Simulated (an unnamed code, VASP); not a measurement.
Two plane-wave programs on AgCl

INCAR

```
ALGO     = Normal         # electronic algorithm
EDIFF    = 1E-6           # SCF threshold, eV
EDIFFG   = -0.005         # ionic threshold
ENCUT    = 600            # plane-wave cutoff, eV
GGA      = PE             # functional
IBRION   = 2              # ionic algorithm
ISIF     = 3              # what is computed and relaxed
ISMEAR   = -1             # smearing method
LASPH    = T              # aspherical terms in the spheres
LCHARG   = F              # write CHGCAR
LREAL    = F              # projectors in reciprocal space
LWAVE    = F              # write WAVECAR
NELM     = 60             # most SCF steps
NSW      = 100            # ionic steps
PREC     = Accurate       # precision mode
SIGMA    = 0.03           # smearing width, eV
```

Contents of KPOINTS:

```
k-points
0
Gamma
  11 11 11
```

File POSCAR:

```
AgCl
1.0
    0.0000000000      2.8183160756      2.8183160756
    2.8183160756      0.0000000000      2.8183160756
    2.8183160756      2.8183160756      0.0000000000
Ag Cl
1 1
Direct
    0.0000000000      0.0000000000      0.0000000000
    0.2500000000      0.2500000000      0.2500000000
```

Input for the unnamed code:

```yaml
crystal:
  lattice:
    - [0.0, 2.8183160756, 2.8183160756]
    - [2.8183160756, 0.0, 2.8183160756]
    - [2.8183160756, 2.8183160756, 0.0]
  atoms:
    - { symbol: Ag, position: [0.0, 0.0, 0.0] }
    - { symbol: Cl, position: [0.25, 0.25, 0.25] }
kpoints:
  mp_grid: { grid: [11, 11, 11] }
scf:
  occupations: { method: fermi_dirac, width: 0.03 }
hamiltonian:
  xc: pbe
  pseudopotentials: { kind: paw }
output:
  forces: true
  stress: true
relax:
  f_tol: 0.005
  max_steps: 80
  cell: {}
```

Alike in both runs: task relaxation of cell and atoms; functional PBE; k mesh 11 × 11 × 11; occupations fermi-dirac, width 0.03 eV; no spin polarisation.

|  | VASP | unnamed code |
| --- | --- | --- |
| version | VASP 6.6.1 | unnamed code |
| potentials or method | VASP PAW PBE potentials, release 64 (Ag, Cl) | PAW with the unnamed code's default frozen-core files, scalar-relativistic |
| plane-wave cutoff (eV) | 600 | 420 |
| valence electrons in the cell | 18 | 26 |

VASP gave:

```
relaxed volume (Å³/atom)                                     : 27.70
relaxed cell length with the largest relative difference (Å) : 4.279
energy change over the relaxation (meV/atom)                 : -149
```

Problem. Estimate the unnamed code's values.

Solution. Relaxed volume (Å³/atom): 27.81; relaxed cell length with the largest relative difference (Å): 4.284; energy change over the relaxation (meV/atom): -153.

The two sets of potentials don't hold the same shells in valence.

Caveats: the volume moved by over 15 % (VASP). A k mesh can miss the band edges.

Cost of the runs:

- unnamed code: 15 s of wall time on 1 thread of an Arm Neoverse V2, started by `dft run input.yaml --threads 1 --pin off --max-ram 2048MiB --backend cpu --events-out ev --progress --plain --runs-dir out`.

Each run was timed once on a shared host, so it is rough. The unnamed code's time covers its whole relaxation, of 5 steps. The unnamed code was a development build. These times show the scale of the cost.
